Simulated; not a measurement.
CrB-type GdGe: a workflow

Method: PBE+U (U_eff = 6 eV on Gd 4f), scalar-relativistic; collinear spin; PAW, 420 eV, Γ-centred 8×8×8 mesh, 0.05 eV Gaussian smearing. The datasets are the program's generated set soft_2.

The cell came from substitution into a structure type; no database entry of this phase was matched, which doesn't show that none exists.

The start:

```yaml
crystal:
  lattice:
    - [2.08261, -5.50336, 0.00000]
    - [2.08261, 5.50336, 0.00000]
    - [0.00000, 0.00000, 4.10423]
  atoms:
    - { symbol: Gd, position: [0.85475, 0.14525, 0.25000] }
    - { symbol: Gd, position: [0.14525, 0.85475, 0.75000] }
    - { symbol: Ge, position: [0.56400, 0.43600, 0.25000] }
    - { symbol: Ge, position: [0.43600, 0.56400, 0.75000] }
```

Moments typed, the run going on from the state of an earlier one (μB, in the order of the atoms): 7.0, 7.0, 0.0, 0.0.

The steps in volume:

```csv
run,level,k-mesh,kind,V (Å³/atom),P (GPa),E − E(final) (meV/atom),gap on the mesh (eV),largest moment (μB)
1,PBE+U,6×6×6,fixed cell,23.52,1.4,–,metal,7.28
2,PBE+U,6×6×6,"shape and atoms relaxed, volume fixed",23.52,0.6,–,metal,7.15
3,PBE+U,6×6×6,"shape and atoms relaxed, volume fixed",23.62,0.3,–,metal,7.15
4,PBE+U,8×8×8,"shape and atoms relaxed, volume fixed",23.62,0.3,0.1,metal,7.16
5,PBE+U,8×8×8,"shape and atoms relaxed, volume fixed",23.71,0.0,0.0,metal,7.16
```

Cell and atoms are those of this level's equilibrium.

The final structure (symmetry read at 0.01 Å). The structure is orthorhombic, space group Cmcm (No. 63). Conventional cell: a = 4.328 Å, b = 10.898 Å, c = 4.022 Å, α = 90.00°, β = 90.00°, γ = 90.00°. Gd (site symmetry m2m) is surrounded by 7 Ge at 3.02 to 3.24 Å. Ge (site symmetry m2m) is surrounded by 2 Ge at 2.69 Å and 5 Gd at 3.02 to 3.03 Å. (Neighbours are counted to 15 % beyond the shortest distance.)

```
atom  site  symmetry       x       y       z
  Gd    4c       m2m  0.0000  0.1395  0.7500
  Ge    4c       m2m  0.0000  0.4177  0.7500
```

Of 4 converged starts of the open shells, 4 reached the lowest state found. Among 3 magnetic starts the lowest energy, to 0.5 meV/atom, came from: ferromagnetic. The next state (antiferromagnetic in the cell, signs +-) lies 6.4 meV/atom higher. At the final geometry the gap, band path included, is zero (metallic) and the site spin moments are Gd 7.16 μB. The runs in the table took roughly 15 core-minutes.

These numbers lack spin–orbit coupling. The run wasn't fully tested for a lower electronic state. Site moments are of spin, integrated over atomic spheres.
